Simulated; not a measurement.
## Calculated with an electronic-structure code: ZrSiS, relaxation

The command:

```bash
dft run input.yaml --threads 2 --pin off --max-ram 2560MiB --backend cpu --events-out ev --progress --plain --runs-dir out
```

input.yaml:

```yaml
crystal:
  lattice:
    - [3.512016, 0.0, 0.0]
    - [0.0, 3.512016, 0.0]
    - [0.0, 0.0, 7.838069]
  atoms:
    - { symbol: Zr, position: [0.0, 0.5, 0.263] }
    - { symbol: Zr, position: [0.5, 0.0, 0.737] }
    - { symbol: S, position: [0.0, 0.5, 0.62] }
    - { symbol: S, position: [0.5, 0.0, 0.38] }
    - { symbol: Si, position: [0.0, 0.0, 0.0] }
    - { symbol: Si, position: [0.5, 0.5, 0.0] }
  symmetry: { tolerance: 0.0003 }
kpoints:
  mp_grid: { grid: [8, 8, 4], shift: [0, 0, 0] }
magnetization:
  spin_polarized: false
scf:
  occupations: { method: cold, width: 0.1422 }
  lower_state_search: "off"
hamiltonian:
  pseudopotentials: { kind: paw }
  xc: pbe
basis:
  ecutwfc: 420
  fft_grid_basis: typed
relax:
  max_steps: 80
  cell: { p_target: 0.0 }
output:
  forces: true
  stress: true
  eigenvalues: true
  bader: true
  populations: true
  elf: true
  write_potential: true
  volumetric_format: npy
  dos:
    e_range: [-12, 8]
    de: 0.05
    projected: { site_lists: { S: [S], Si: [Si], Zr: [Zr] } }
checkpoint:
  read: saved_state
```

Origin of the cell: a known structure type with other elements, at an estimated volume, so it need not be a known compound.

The saved state is a converged single point of the same cell.

Steps («new basis» is an SCF on plane waves selected anew at the same cell):

| step | ΔF (meV/atom) | max force component (eV/Å) | P (GPa) | volume (Å³) | SCF iterations | step was |
| --- | --- | --- | --- | --- | --- | --- |
| 1 | 0.0 | 1.572 | 9.90 | 96.68 | 6 | accepted |
| 2 | -35.2 | 0.985 | -2.01 | 104.18 | 7 | accepted |
| 3 | -48.8 | 0.133 | -0.74 | 103.27 | 6 | accepted |
| 4 | -49.2 | 0.039 | 0.04 | 102.80 | 5 | accepted |
| 5 | -49.3 | 0.003 | 0.02 | 102.78 | 4 | accepted |
| 6 | -49.5 | 0.002 | 0.03 | 102.78 | 5 | new basis |

Step 1, with forces in eV/Å:

```xyz
6
Lattice="3.512 0.000 0.000 0.000 3.512 0.000 0.000 0.000 7.838" Properties=species:S:1:pos:R:3:forces:R:3 pbc="T T T" step=1
Zr    0.000    1.756    2.061    0.000    0.000    1.572
Zr    1.756    0.000    5.777    0.000    0.000   -1.572
S     0.000    1.756    4.860    0.000    0.000    0.248
S     1.756    0.000    2.978    0.000    0.000   -0.248
Si    0.000    0.000    0.000    0.000    0.000    0.000
Si    1.756    1.756    0.000    0.000    0.000    0.000
```

Step 2, with forces in eV/Å:

```xyz
6
Lattice="3.560 0.000 0.000 0.000 3.560 0.000 0.000 0.000 8.220" Properties=species:S:1:pos:R:3:forces:R:3 pbc="T T T" step=2
Zr    0.000    1.780    2.275    0.000    0.000   -0.985
Zr    1.780    0.000    5.945    0.000    0.000    0.985
S     0.000    1.780    5.115    0.000    0.000   -0.218
S     1.780    0.000    3.105    0.000    0.000    0.218
Si    0.000    0.000    0.000    0.000    0.000    0.000
Si    1.780    1.780    0.000    0.000    0.000    0.000
```

Step 3, with forces in eV/Å:

```xyz
6
Lattice="3.555 0.000 0.000 0.000 3.555 0.000 0.000 0.000 8.173" Properties=species:S:1:pos:R:3:forces:R:3 pbc="T T T" step=3
Zr    0.000    1.777    2.204    0.000    0.000   -0.133
Zr    1.777    0.000    5.969    0.000    0.000    0.133
S     0.000    1.777    5.076    0.000    0.000    0.046
S     1.777    0.000    3.097    0.000    0.000   -0.046
Si    0.000    0.000    0.000    0.000    0.000    0.000
Si    1.777    1.777    0.000    0.000    0.000    0.000
```

Step 4, with forces in eV/Å:

```xyz
6
Lattice="3.553 0.000 0.000 0.000 3.553 0.000 0.000 0.000 8.143" Properties=species:S:1:pos:R:3:forces:R:3 pbc="T T T" step=4
Zr    0.000    1.777    2.185    0.000    0.000    0.029
Zr    1.777    0.000    5.958    0.000    0.000   -0.029
S     0.000    1.777    5.071    0.000    0.000   -0.039
S     1.777    0.000    3.072    0.000    0.000    0.039
Si    0.000    0.000    0.000    0.000    0.000    0.000
Si    1.777    1.777    0.000    0.000    0.000    0.000
```

Step 6, with forces in eV/Å:

```xyz
6
Lattice="3.551 0.000 0.000 0.000 3.551 0.000 0.000 0.000 8.152" Properties=species:S:1:pos:R:3:forces:R:3 pbc="T T T" step=6
Zr    0.000    1.775    2.190    0.000    0.000   -0.002
Zr    1.775    0.000    5.962    0.000    0.000    0.002
S     0.000    1.775    5.071    0.000    0.000   -0.001
S     1.775    0.000    3.081    0.000    0.000    0.001
Si    0.000    0.000    0.000    0.000    0.000    0.000
Si    1.775    1.775    0.000    0.000    0.000    0.000
```

```
Free energy lowered by  : 49.5 meV/atom
Volume change           : 6.31 %
Final pressure          : 0.03 GPa
Relaxation steps listed : 6
```

Caveats: no moments, though an odd count or open d shells may carry them; the relaxation held the start's symmetry, so the end may be a saddle point.

The run took 38 s on 2 threads of Arm Neoverse V2, with other jobs on the host, peak memory 0.45 GiB, from a saved density.
